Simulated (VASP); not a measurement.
The system is LaP.

```
La P
1.0
     0.00000    3.01500    3.01500
     3.01500    0.00000    3.01500
     3.01500    3.01500    0.00000
La P
1 1
Direct
  0.00000 0.00000 0.00000
  0.50000 0.50000 0.50000
```

The cell was built by a generator and needn't be a form met in nature.

```yaml
Program: VASP 6.6.1
Task: relaxation of cell and atoms
Functional: PBEsol
Potentials_or_basis: VASP PAW PBE potentials, release 64 (La, P)
Cutoff: 600 eV
k_mesh: 12 × 12 × 12
Occupations: gaussian, width 0.05 eV
Spin: no spin polarisation
```

At the start: pressure -1.9 GPa; volume 27.41 Å³/atom.

Q: Where does the relaxation end?

A: Over 3 steps the energy falls by 4.4 meV/atom and the volume is 26.70 Å³/atom (-2.6 %); space group Fm-3m (No. 225, to 0.05 Å).

The path:
| step | energy change (eV) | largest force (eV/Å) | pressure (GPa) | volume (Å³) |
| --- | --- | --- | --- | --- |
| 1 | 0.0000 | 0.0000 | -1.95 | 54.81 |
| 2 | -0.0023 | 0.0000 | 1.81 | 52.21 |
| 3 | -0.0089 | 0.0000 | -0.02 | 53.40 |

Final structure:
```cif
data_structure
_symmetry_space_group_name_H-M 'P 1'
_symmetry_Int_Tables_number 1
_cell_length_a 4.2268
_cell_length_b 4.2268
_cell_length_c 4.2268
_cell_angle_alpha 60.000
_cell_angle_beta 60.000
_cell_angle_gamma 60.000
_cell_volume 53.40
loop_
_atom_site_label
_atom_site_type_symbol
_atom_site_fract_x
_atom_site_fract_y
_atom_site_fract_z
_atom_site_occupancy
La1 La 0.00000 0.00000 0.00000 1
P1 P 0.50000 0.50000 0.50000 1
```

Caveat: the PAW data sets were made with another functional, which shifts forces and pressure a little.

The PBEsol cell relaxation behind this (2 atoms in its input) needed 2.3 min (wall time) on one MPI rank of Intel Xeon 6975P-C (Granite Rapids). Command: `mpirun -np 1 vasp_std > vasp.out`. The host was shared with other jobs, which can slow a run.
